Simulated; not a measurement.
**BBr₃: reading a single point**

```
Br B
1.0
     3.24525    5.62093    0.00000
    -3.24525    5.62093    0.00000
     0.00000    0.00000    6.99223
Br B
6 2
Direct
  0.04550 0.33080 0.25000
  0.66920 0.37630 0.75000
  0.62370 0.04550 0.25000
  0.95450 0.66920 0.75000
  0.33080 0.62370 0.25000
  0.37630 0.95450 0.75000
  0.33330 0.33340 0.25000
  0.66660 0.66670 0.75000
```

The numbers come from plane-wave PAW DFT: PBE, no spin polarisation, 420 eV, 5×5×4 Γ-centred k points, cold occupations (width 0.0144 eV). Nothing was relaxed.

Task: Is it stable against the elements?

Result: -0.50 eV an atom against the elements' usual phases (free molecules for gases, crystals otherwise, with no correction for O₂ or N₂), so it is bound against them; other compounds may still compete. Relaxing would lower it.

Task: What does the stress say?

Result: The pressure is 2.5 GPa (compression positive), so with the atoms held at these fractions the cell would first expand. The principal stresses 1.0, 3.2, 3.2 GPa differ, so its shape would change too.

Task: How is the charge shared?

Result: Bader charges in e: B +1.60, Br -0.53. In the mean B gives up most and Br takes most.

Task: Metal or insulator? Give the gap.

Result: The gap is 3.61 eV, indirect (the least direct gap found is 3.96 eV).

Task: Where is the largest force?

Result: The largest is on Br6 (and as large on other atoms): 0.68 eV/Å, components (-0.68, -0.05, 0.00). It makes 176° with the line to a nearest neighbour, B8 at 1.88 Å, pointing away from it.

Origin: a known structure type with other elements, at an estimated volume, so it need not be a known compound.

Cost: the run behind this (8 atoms in its input) needed 1.9 min of wall time on one thread (processor not recorded). The program was a development build.
